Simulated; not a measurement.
The calculation used DFT PBE, scalar-relativistic, plane waves, PAW. Settings: cutoff 420 eV, Γ-centred meshes spaced at most about 0.3 Å⁻¹, and about 0.25 Å⁻¹ or finer for metals (2π included), Gaussian smearing. Spin is collinear in cells that carry moments; the others ran without spin or lost their moments.

These are static total energies at zero pressure.

Problem. Which of these relaxed structures of GaCo is the lowest in energy?
A. (parallel moments up to 0.8 μB) Space group P6_3/mmc (No. 194), hexagonal, a = 3.726 Å, c = 4.836 Å. Around Ga lie 6 Co at 2.47 Å; around Co lie 2 Co at 2.42 Å and 6 Ga at 2.47 Å.
B. (no moments) Space group Pm-3m (No. 221), cubic, a = 2.881 Å. Ga is surrounded by 8 Co at 2.50 Å and 6 Ga at 2.88 Å; Co has 8 Ga at 2.50 Å and 6 Co at 2.88 Å.
C. (no moments) Space group Fm-3m (No. 225), cubic, a = 4.802 Å. Around Ga lie 6 Co at 2.40 Å; Co has 6 Ga at 2.40 Å.
D. (parallel moments up to 1.1 μB) Space group Fd-3m (No. 227), cubic, a = 5.869 Å. Ga is surrounded by 4 Ga at 2.54 Å, 4 Co at 2.54 Å and 6 Co at 2.93 Å; around Co lie 4 Co at 2.54 Å, 4 Ga at 2.54 Å and 6 Ga at 2.93 Å.

Solution. B. The next of these, A, lies 0.31 eV/atom higher. Forms: B caesium chloride type, Pm-3m; A nickel arsenide type, P6_3/mmc; D NaTl (B32) type, Fd-3m; C rock salt type, Fm-3m. Counting all near atoms (those within 1.25 times the shortest distance at each site; a plus sign parts nearer from farther groups): B has Ga 8+6, Co 8+6; A has Ga 6, Co 8; D has Ga 8+6, Co 8+6; C has Ga 6, Co 6. Origin: A, C and D, invented; B, reached from a cell as deposited in COD, among other starts. Shaken at random and relaxed again, C falls into B, 0.50 eV/atom lower, so it is a saddle point or a shallow minimum.

For metals, differences of a few meV/atom aren't resolved. A magnetic state wasn't ruled out in cells without spin, among them Pm-3m, Fm-3m. The magnetic state reached may not be the lowest. Cells without such a test can be saddle points. Some structure types and database cells were kept out of the candidates from the start, so a known form may be missing.
